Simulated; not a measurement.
Cs₃Mn₂S₄, relaxation

The command:

```bash
dft run input.yaml --threads 2 --pin off --max-ram 4096MiB --backend cpu --events-out ev --progress --plain --runs-dir out
```

Input:

```yaml
crystal:
  lattice:
    - [-0.0154, -0.033082, 6.486655]
    - [7.708052, -0.044195, -0.018221]
    - [3.821599, 6.964203, -3.287977]
  atoms:
    - { symbol: Mn, position: [0.247008, 0.026383, 0.988954], spin: 4.5 }
    - { symbol: Mn, position: [0.749127, 0.988502, 0.015477], spin: 4.5 }
    - { symbol: S, position: [0.89079, 0.283544, 0.791851] }
    - { symbol: S, position: [0.121963, 0.723034, 0.209126] }
    - { symbol: S, position: [0.598666, 0.102712, 0.180489] }
    - { symbol: S, position: [0.421252, 0.923874, 0.822877] }
    - { symbol: Cs, position: [0.839404, 0.828002, 0.686304] }
    - { symbol: Cs, position: [0.336339, 0.500888, 0.681093] }
    - { symbol: Cs, position: [0.648051, 0.496926, 0.327543] }
kpoints:
  mp_grid: { grid: [3, 3, 3], shift: [0.0, 0.0, 0.5] }
magnetization:
  spin_polarized: true
scf:
  occupations: { method: fermi_dirac }
  lower_state_search: "off"
hamiltonian:
  pseudopotentials: { kind: paw }
  xc: r2scan
  hubbard:
    projectors: all-electron-ortho-atomic
    sites: [{ species: Mn, l: d, u_eff: 2.28 }]
basis:
  ecutwfc: 500
  fft_grid_basis: typed
relax:
  max_steps: 40
output:
  forces: true
  stress: true
  eigenvalues: true
  bader: false
  populations: true
  elf: true
  write_potential: true
  volumetric_format: npy
  dos:
    e_range: [-12, 8]
    de: 0.05
    projected: { site_lists: { Cs: [Cs], Mn: [Mn], S: [S] } }
  write_density: true
checkpoint:
  read: saved_state
```

Origin of the cell: a cell with a point defect, so it need not be a known compound.

The smearing width isn't typed, so it takes its default of 0.1 eV.

The saved state is a converged single point of the same cell, with its larger moments on Mn1 up, Mn2 up.

Steps:

```csv
step,ΔF (meV/atom),max force component (eV/Å),SCF iterations,step was
1,0.0,1.316,9,accepted
2,-59.6,0.337,8,accepted
3,-66.9,0.120,8,accepted
4,-68.7,0.043,8,accepted
5,-68.9,0.009,7,accepted
6,-68.9,0.009,2,accepted
```

Before:

Space group P1 (No. 1); the run's cell has a = 6.487 Å, b = 7.708 Å, c = 8.597 Å, α = 63.85°, β = 112.81°, γ = 90.27°. Shortest distances: Mn–S 2.35 Å, Mn–Mn 3.18 Å, Cs–S 3.24 Å.

The relaxed structure.

Space group P1 (No. 1); the run's cell has a = 6.487 Å, b = 7.708 Å, c = 8.597 Å, α = 63.85°, β = 112.81°, γ = 90.27°. Shortest distances: Mn–S 2.38 Å, Mn–Mn 3.18 Å, Cs–S 3.49 Å, S–S 3.52 Å.

```xyz
9
Lattice="-0.0154 -0.0331 6.4867 7.7081 -0.0442 -0.0182 3.8216 6.9642 -3.2880" Properties=species:S:1:pos:R:3 pbc="T T T"
Mn    3.9698    7.0704   -1.6921
Mn    7.8485    0.0461    4.8837
S     5.1323    5.6025    3.1997
S     6.4569    1.2245   -0.0098
S     1.3970    1.2732    3.2574
S    10.3862    5.7613   -0.0659
Cs    9.0901    4.7652    3.1730
Cs    6.3633    4.7263   -0.0471
Cs    4.8250    1.9121    3.2236
```

```yaml
Free_energy_lowered_by: 68.9 meV/atom
Final_pressure: -0.64 GPa
Relaxation_steps_listed: 6
Site_moments_at_the_end_small_spheres_which_read_low: Mn1 +4.2, Mn2 +4.2 μB
Total_moment: 9.00 μB
```

Caveats: the SCF threshold is looser than advised for a stress; the exchange-correlation potential is rough where the density is thin; the k mesh is coarse if the cell is a metal; the magnetic state was chosen at the start cell and may not be the lowest after relaxing.

Time: 12 min on 2 threads of Arm Neoverse V1 (shared host), peak memory 1.9 GiB, from a saved density.
